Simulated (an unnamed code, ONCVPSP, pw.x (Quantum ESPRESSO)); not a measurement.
What a changed setting does to a pw.x run (fcc Mn)

Potential: optimised norm-conserving Vanderbilt (ONCV), ONCVPSP 4.0.1, PBE; core [Ar], reference 3d5 4s2; waves: 4s: rc 2.75 bohr, ncon 4, nbas 8, qcut 2.9 1/bohr, 1 projector; p scattering state at 0.39 Ha: rc 3.00 bohr, ncon 4, nbas 8, qcut 2.2 1/bohr, 2 projectors, debl 1.3 Ha; 3d: rc 1.90 bohr, ncon 4, nbas 8, qcut 7.4 1/bohr, 2 projectors, debl 1.9 Ha; local part: polynomial inside 1.60 bohr (lpopt 2, dvloc0 0 Ha); core correction: polynomial model core, fcfact 0.4. In the p channel the program set the typed energies aside and used 0.050, 1.350 Ha.

The reference run (k-mesh 16³, cutoffs 65/260 Ry, Fermi–Dirac 0.01 Ry, mixing_beta 0.4, conv_thr 1e-9, no spin) gives 0.93 GPa at 10.772 Å³/atom, where all-electron LAPW gives 0.05 GPa. This run, with its own iteration cap, changes tot_charge to -2, a wrong or extreme entry chosen on purpose.

```
&control
  calculation='scf', prefix='x', pseudo_dir='./', outdir='./tmp', tstress=.true., disk_io='none'
/
&system
  ibrav=0, nat=1, ntyp=1, ecutwfc=65, ecutrho=260, nbnd=11,
  occupations='smearing', smearing='fd', degauss=0.01, tot_charge=-2
/
&electrons
  conv_thr=1e-09, mixing_beta=0.4, electron_maxstep=70
/
ATOMIC_SPECIES
Mn 1.0 Mn.UPF
CELL_PARAMETERS angstrom
  0.00000000 1.75289317 1.75289317
  1.75289317 0.00000000 1.75289317
  1.75289317 1.75289317 0.00000000
ATOMIC_POSITIONS crystal
Mn 0.0000 0.0000 0.0000
K_POINTS automatic
16 16 16 0 0 0
```

```bash
pw.x < Mn.scf.in > Mn.scf.out
```

**Question.** How does the run end?

**Answer.** It converges in 8 iterations; the free energy moves by +32.59 eV/atom and the pressure by +570.68 GPa. The cell is charged against a uniform background, so energy and pressure depend on the zero of the potential and are not those of the crystal.

```
Message from routine setup:
     using ibrav=0 with symmetry is DISCOURAGED, use correct ibrav instead
     lattice parameter (alat)  =       4.6846  a.u.
     unit-cell volume          =      72.6931 (a.u.)^3
     number of electrons       =         9.00
     number of Kohn-Sham states=           11
     kinetic-energy cutoff     =      65.0000  Ry
     charge density cutoff     =     260.0000  Ry
     scf convergence threshold =      1.0E-09
     Exchange-correlation= PBE
     number of k points=   145  Fermi-Dirac smearing, width (Ry)=  0.0100
     iteration #  1     ecut=    65.00 Ry     beta= 0.40
     total energy              =     -30.61109616 Ry
     estimated scf accuracy    <       0.83762119 Ry
     iteration #  2     ecut=    65.00 Ry     beta= 0.40
     total energy              =     -30.76301818 Ry
     estimated scf accuracy    <       0.00265614 Ry
     iteration #  3     ecut=    65.00 Ry     beta= 0.40
     total energy              =     -30.76538642 Ry
     estimated scf accuracy    <       0.00053383 Ry
     [... 2 iterations left out ...]
     iteration #  6     ecut=    65.00 Ry     beta= 0.40
     total energy              =     -30.76543719 Ry
     estimated scf accuracy    <       0.00000044 Ry
     iteration #  7     ecut=    65.00 Ry     beta= 0.40
     total energy              =     -30.76543726 Ry
     estimated scf accuracy    <          3.0E-09 Ry
     iteration #  8     ecut=    65.00 Ry     beta= 0.40
     the Fermi energy is    17.9297 ev
!    total energy              =     -30.76543726 Ry
     estimated scf accuracy    <          9.0E-11 Ry
     smearing contrib. (-TS)   =      -0.00602902 Ry
     The total energy is F=E-TS. E is the sum of the following terms:
     one-electron contribution =      14.73641876 Ry
     hartree contribution      =       3.62093268 Ry
     xc contribution           =     -15.20595903 Ry
     ewald contribution        =     -33.91080066 Ry
     convergence has been achieved in   8 iterations
          total   stress  (Ry/bohr**3)                   (kbar)     P=     5716.13
     Message from routine punch:
     Nothing written, as per user request (disk_io='none')
```

The run took about 8.7 s on one core of a shared server CPU.

Quantum ESPRESSO was version 7.5.
